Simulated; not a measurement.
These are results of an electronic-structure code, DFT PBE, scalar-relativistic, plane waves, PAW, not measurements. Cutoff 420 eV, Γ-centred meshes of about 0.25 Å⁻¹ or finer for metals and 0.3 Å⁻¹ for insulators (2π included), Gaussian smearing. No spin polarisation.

A search over trial structures of TaGe₄Pt gave this relaxed cell.

```
Ta Ge Pt
1.0
     4.76438   -1.56737    0.00000
     4.76438    1.56737    0.00000
    -3.86198    0.00000    7.11768
Ta Ge Pt
1 4 1
Direct
  0.14552 0.14552 0.19277
  0.39137 0.39137 0.11723
  0.15266 0.15266 0.53455
  0.86739 0.86739 0.46981
  0.60251 0.60251 0.89131
  0.84055 0.84055 0.79432
```

**Question.** Does it survive phonon and random-displacement tests?

**Answer.** As far as tested, yes. The phonons at Γ show no imaginary mode. (Phonon run: 10×10×6 k mesh, Gaussian smearing of 0.10 eV.) After random moves of the atoms it relaxes back. Other q points weren't tested. The optical modes at Γ run from 65 to 261 cm⁻¹. Around Ta lie 8 Ge at 2.69–2.76 Å, 2 Ta at 3.13 Å and 1 Pt at 3.15 Å; Ge on its first site has 3 Ta at 2.69–2.70 Å, 2 Pt at 2.88 Å, 2 Ge at 2.93 Å and 7 Ge at 3.13–3.47 Å; around Ge on its second site lie 1 Ge at 2.51 Å, 2 Pt at 2.55 Å, 1 Ta at 2.74 Å, 2 Ge at 2.82 Å, 2 Ge at 3.13 Å and 4 Ge at 3.47–3.51 Å; around Pt lie 2 Ge at 2.55 Å, 6 Ge at 2.73–2.88 Å, 2 Pt at 3.13 Å and 1 Ta at 3.15 Å; 2 more sites not described.

Spin–orbit coupling, which can matter for Pt and Ta, is left out. Phonons of metals hang on the k mesh and the smearing.

Wall-clock times, where recorded: PBE phonon run, 12 min on 3 threads; PBE cell relaxation (6 atoms), 14 min on one thread. They ran on Intel Xeon at 2.7 GHz. Launch command of the longer: `dft run input.yaml --threads 1 --pin off --max-ram 2560MiB --backend cpu --events-out ev --progress --plain --runs-dir out`. The times give a sense of scale, and aren't a controlled comparison. The hosts were shared, and the program was a development build.
